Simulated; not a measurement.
Theory: DFT PBE, scalar-relativistic, plane waves, PAW. Settings: cutoff 420 eV, Γ-centred meshes spaced at most about 0.3 Å⁻¹, and about 0.25 Å⁻¹ or finer for metals (2π included), Gaussian smearing. No spin polarisation.

Each guess is relaxed in cell and atoms at zero pressure, on a coarse mesh first where it starts far from rest and then on a converged one. The steps can't lower the symmetry of the start, but it can rise. Energies are static (0 K, no zero-point motion).

Two unrelaxed guesses for ZnCd2Se2S:

A.

```xyz
6
Lattice="4.0983 0.0000 0.0000 -2.0491 3.5492 0.0000 0.0000 0.0000 10.0589" Properties=species:S:1:pos:R:3 pbc="T T T"
Zn    0.0000    0.0000    5.0295
Cd    0.0000    0.0000    1.7658
Cd    0.0000    0.0000    8.2931
Se    0.0000    2.3661    0.0000
Se    2.0492    1.1831    0.0000
S     0.0000    0.0000    0.0000
```

B.

```xyz
6
Lattice="3.9933 0.0000 0.0000 -1.9966 3.4583 0.0000 0.0000 0.0000 10.2589" Properties=species:S:1:pos:R:3 pbc="T T T"
Zn    0.0000    0.0000    5.1294
Cd    0.0000    0.0000    2.5102
Cd    0.0000    0.0000    7.7486
Se    0.0000    2.3055    2.6860
Se    1.9967    1.1528    7.5729
S     0.0000    0.0000    0.0000
```

Problem. Where do they end, and which end is lower?

Solution. B ends lower, by 0.62 eV/atom. A: P6/mmm at 24.4 Å³/atom → P6/mmm at 36.1 Å³/atom; B: P-3m1 at 23.6 Å³/atom → P-3m1 at 25.4 Å³/atom. Counting S or Se atoms around Cd and Zn (for each partner element, those within 1.25 times its shortest distance or 1.15 times the sum of covalent radii, where it is the nearest in units of that sum or under 1.3; the shortest distance is added where it is long for a bond), the end of A has Zn 2 from 5.0 Å, Cd 1 and the end of B has Zn 6, Cd 4. End of A. Conventional cell: a = 4.978 Å, c = 10.081 Å. Zn is surrounded by 2 Cd at 2.57 Å; around Cd lie 1 S at 2.47 Å and 1 Zn at 2.57 Å; Se is surrounded by 3 Se at 2.87 Å and 3 S at 2.87 Å; S has 2 Cd at 2.47 Å and 6 Se at 2.87 Å. End of B. Conventional cell: a = 4.010 Å, c = 10.939 Å. Zn has 6 Se at 2.77 Å and 2 Cd at 3.12 Å; Cd has 1 S at 2.35 Å, 3 Se at 2.82 Å and 1 Zn at 3.12 Å; Se is surrounded by 3 Zn at 2.77 Å and 3 Cd at 2.82 Å; S is surrounded by 2 Cd at 2.35 Å.

Cells without such a test can be saddle points. Shaken at random and relaxed again, the end of B falls into a cell with space group R3m (No. 160), 0.48 eV/atom lower and the lowest form computed, so it is a saddle point or a shallow minimum. No dispersion correction is applied, so the spacing and binding between layers, chains or molecules are poorly described (P6/mmm), and this can change margins and order among such cells. Some types were kept out of the candidates beforehand, so the set may lack a known form.
